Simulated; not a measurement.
An input:

```yaml
crystal:
  lattice:
    - [-1.3616337239, 1.3616337239, 1.3616337239]
    - [1.3616337239, -1.3616337239, 1.3616337239]
    - [1.3616337239, 1.3616337239, -1.3616337239]
  atoms:
    - { symbol: Mn, position: [0.0, 0.0, 0.0] }
hamiltonian:
  xc: r2scan
  pseudopotentials:
    kind: paw
    paw:
      Mn: "pseudopotentials/Mn.paw"
basis:
  ecutwfc: 500
  fft_grid_basis: typed
kpoints:
  mp_grid: { grid: [18, 18, 18], shift: [0, 0, 0] }
magnetization:
  spin_polarized: false
scf:
  occupations: { method: fermi_dirac, width: 0.1 }
  lower_state_search: "off"
output:
  stress: true
```

Terminal output

```
Engine: dft, x86_64-unknown-linux-gnu
Pseudopotentials: kind: paw
Pseudopotential: Mn, paw, valence charge 15, recommended cutoff 500 eV (meta_gga) 
Functional definition: r2SCAN
  parameter k0 = 0.174
  parameter k1 = 0.065
  parameter a1 = 4.9479
  exchange = r2scan_x(k0 = k0, k1 = k1, a1 = a1)
  correlation = r2scan_c
Crystal: 1 atoms, lattice volume = 10.098 Å³
Basis set: ecut = 500 eV, 249 PW (Γ), exchange–correlation on 72×72×72 points (64 copies of the dense FFT grid, shifted against one another)
Bands: 12, of which v1, the nominal top of the filled ones, is band 8 counted from 1 (7 counted from 0)
Symmetry: 48 space group operations
Space group: Im-3m (ITA 229), of the structure as read, at distance tolerance 2.2e-5 Å
k-points: 195 of 5832
Non-local potential: Mn, projectors of the file, l = 0: 3, l = 1: 2, l = 2: 3, l = 3: 1
PAW form: soft (Blöchl's): semilocal exchange-correlation on the pseudo side does not see the compensation charge
PAW frozen core: Mn, regenerated for the run's functional (the file was generated under x = pbe(κ = 0.804, μ = 0.2195149727645171), c = pbe(β = 0.06672455060314922))
PAW one-centre angular grid: Mn, 590 points (default); XC on 160 Gauss nodes
Initial density: superposition of atomic densities (neutral atoms: chi_scale 0, normalization atom), corrected by the library's trained network
Initial wavefunctions: pseudopotential atomic-orbital guess
Functional: x = r2scan, c = r2scan; τ floored in thin density (d = 2e-4 eV/Å³)
SCF iter   1: F=-3903.406254 eV  HF=-3903.391441 eV  |F-HF|=1.48e-2  |Δ(HF+E_count)|=         —  Δρ=2.45e-2  dr2=3.52e-2  dr2_τ=5.58e-2  ethr=1.77e-3  ⟨swp⟩=4.6  Hψ=12091  notcnv=0
SCF iter   2: F=-3903.421008 eV  HF=-3903.437388 eV  |F-HF|=1.64e-2  |Δ(HF+E_count)|=   4.59e-2  Δρ=1.87e-2  dr2=1.97e-2  dr2_τ=3.04e-4  ethr=2.35e-4  ⟨swp⟩=2.6  Hψ=6655  notcnv=0
SCF iter   3: F=-3903.432887 eV  HF=-3903.432361 eV  |F-HF|=5.26e-4  |Δ(HF+E_count)|=   5.03e-3  Δρ=5.26e-3  dr2=4.20e-4  dr2_τ=5.60e-5  ethr=1.31e-4  ⟨swp⟩=2.2  Hψ=4616  notcnv=0
SCF iter   4: F=-3903.432904 eV  HF=-3903.432999 eV  |F-HF|=9.57e-5  |Δ(HF+E_count)|=   6.38e-4  Δρ=2.08e-3  dr2=2.16e-4  dr2_τ=5.59e-6  ethr=2.80e-6  ⟨swp⟩=2.0  Hψ=4427  notcnv=0
SCF iter   5: F=-3903.432993 eV  HF=-3903.433006 eV  |F-HF|=1.34e-5  |Δ(HF+E_count)|=   7.16e-6  Δρ=6.78e-4  dr2=2.46e-5  dr2_τ=5.19e-7  ethr=1.44e-6  ⟨swp⟩=1.8  Hψ=3679  notcnv=0
SCF iter   6: F=-3903.433002 eV  HF=-3903.433002 eV  |F-HF|=1.34e-8  |Δ(HF+E_count)|=   4.19e-6  Δρ=1.59e-5  dr2=8.63e-9  dr2_τ=1.42e-8  ethr=6.67e-10  ⟨swp⟩=4.0  Hψ=10040  notcnv=0
SCF iter   7: F=-3903.433002 eV  HF=-3903.433002 eV  |F-HF|=4.09e-12  |Δ(HF+E_count)|=   1.45e-8  Δρ=2.18e-6  dr2=2.53e-10  dr2_τ=3.40e-11  ethr=5.76e-11  ⟨swp⟩=2.0  Hψ=7642  notcnv=0
SCF 1 converged in 7 iterations: F = -3903.433002 eV  dr2 = 2.53e-10
SCF converged after 7 iterations
Free energy (F): -3903.433002 eV
Harris-Foulkes:  -3903.433002 eV  (|F-HF|=4.09e-12)
Internal energy: -3903.373570 eV  (E = F + TS)
E sigma→0 (E₀):  -3903.403286 eV
Entropy (-TS):   -0.059433 eV (-59.433 meV/atom)
Fermi energy:    22.154292 eV
--- Per-component energies (eV) ---
  E_band       = -155.837096
  E_kinetic    = 310.104252
  E_local      = -1493.139355  (includes V_loc(G=0)·N_el)
  E_nonlocal   = 236.933449
  E_hartree    = 625.792883
  E_xc         = -112.671672
  E_vxc        = -166.142131  (∫ρ·V_xc dr)
  E_paw        = -1305.279354  (= ΣΔE_a)
  E_vpaw       = -306.596802  (= ΣTr[D̂ρ^β])
  E_aug_tail   = -0.000005  (compensation charges beyond the density's cutoff)
  E_vtau       = 11.418301  (kinetic-family band-sum trace: ∫τ·v_τ [+ j·A + Jᵃ·Aᵃ] dr)
  E_ewald      = -2164.830725
  E_core_change = -0.283043  (= ΣΔE_core)
  E_smearing   = -0.059433  (= −TS)
  E_closure    = -0.000000  (closes the sum)
  Σ components = -3903.433002   (vs F -3903.433002, Δ=0.00e0)
--- Stress (GPa, compression-positive) ---
       13.546754      -0.000000       0.000000
        0.000000      13.546754       0.000000
        0.000000      -0.000000      13.546754
  P = ⅓ Tr σ = 13.5468 GPa (135.468 kbar)
```

Command:

```sh
dft run input.yaml --threads 1 --pin off --max-ram 3584MiB --backend cpu --events-out ev --progress --plain --runs-dir out
```

On 1 thread of Intel(R) Xeon(R) Platinum 8259CL CPU @ 2.50GHz (Skylake/Cascade Lake) (shared host) this took about 8.4 s of wall time and 6.7 s of CPU time.
